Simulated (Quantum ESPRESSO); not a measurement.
Crystal: AgAu.

```
Ag Au
1.0
     2.91800    0.00000    0.00000
     0.00000    2.91800    0.00000
     0.00000    0.00000    4.18952
Ag Au
1 1
Direct
  0.00000 0.00000 0.00000
  0.50000 0.50000 0.50000
```

The cell was built by a generator and needn't be a form met in nature.

| Item | Value |
| --- | --- |
| Program | Quantum ESPRESSO 7.5 |
| Task | phonons |
| Functional | BLYP |
| Potentials or basis | SSSP 1.3 efficiency PBE |
| Cutoff | 816 eV |
| Density cutoff | 3265 eV |
| k mesh | 6 × 6 × 4 |
| Occupations | methfessel-paxton, width 0.272 eV |
| Spin | no spin polarisation |
| Mixing beta | 0.5 |
| Most SCF iterations | 120 |
| SCF threshold | 4e-10 Ry |

At Γ the optical frequencies are 94 94 157 cm⁻¹, at a pressure of 7.8 GPa.

Q: How do the modes respond when the cell is scaled evenly, at fixed shape?

A: The highest mode has a Grüneisen parameter of 2.63. None of the listed modes softens on compression. Real pressure also changes the shape of this cell, most of all in layered crystals, so these aren't the shifts under hydrostatic load.

Frequencies at 99 % and 101 % of the volume (pressures 9.1 and 6.5 GPa), ions relaxed:
```csv
mode,99 % (cm⁻¹),101 % (cm⁻¹),Grüneisen parameter
4,96.4,91.6,2.53
5,96.4,91.6,2.53
6,161.4,153.1,2.63
```

Modes are matched by their order; those that don't vary smoothly over the three volumes are left out.

Caveat: the k mesh is coarse (spacing up to 0.37 Å⁻¹), so the values aren't converged; the mesh is thin for the phonons of a metal; the potentials were made for another functional, which shifts forces and pressure; the cell is more than 3 GPa from zero pressure, which shifts response properties.

Time and hardware: the BLYP phonon run behind this took 15 min of wall time on one thread of Arm Neoverse V2. The host was shared with other jobs, which can slow a run.
